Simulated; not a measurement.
## How far is this CdTe from the hull?

Method: DFT PBE, scalar-relativistic, plane waves, PAW. All cells share a 420 eV cutoff and Γ-centred k meshes spaced at most about 0.3 Å⁻¹ (about 0.25 or finer for metals, 2π included). No spin polarisation.

Formation energies are uncorrected and refer to the elements' standard structures at the same level.

All energies are static (0 K, no zero-point motion). Spin–orbit coupling, which can matter for Te, is left out. The reference form of Te is held partly by dispersion forces, which this level lacks.

The competitors are the elements and 1 reference phase of this chemical system (from databases or known types: CdTe), relaxed at the same level; other known phases may be missing.

The candidate was reached from: 4-connected net, two elements spread over the vertices.

```
Cd Te
1.0
     4.48467    0.00000    0.00000
     0.00000    8.10387    0.00000
    -1.59740    0.00000    5.96489
Cd Te
3 3
Direct
  0.74579 0.50000 0.12463
  0.08458 0.00000 0.84490
  0.31033 0.00000 0.30171
  0.86222 0.77496 0.45126
  0.86222 0.22504 0.45126
  0.13487 0.50000 0.82624
```

Question: Where does it stand against these competitors?

Answer: Not the lowest form: another structure of the same formula lies lower. Its formation energy is -0.037 eV/atom. The lowest competing phase at this composition is this:

```json
{"phase": "CdTe", "space group": "F-43m (No. 216)", "source": "COD", "share of atoms": "1.0000", "ΔE_f (eV/atom)": "-0.464"}
```

The candidate lies 0.43 eV/atom above this phase. The candidate matches no cell in the subsets of the Crystallography Open Database and the Materials Project at hand. A phase this far over the hull is unlikely to be made.
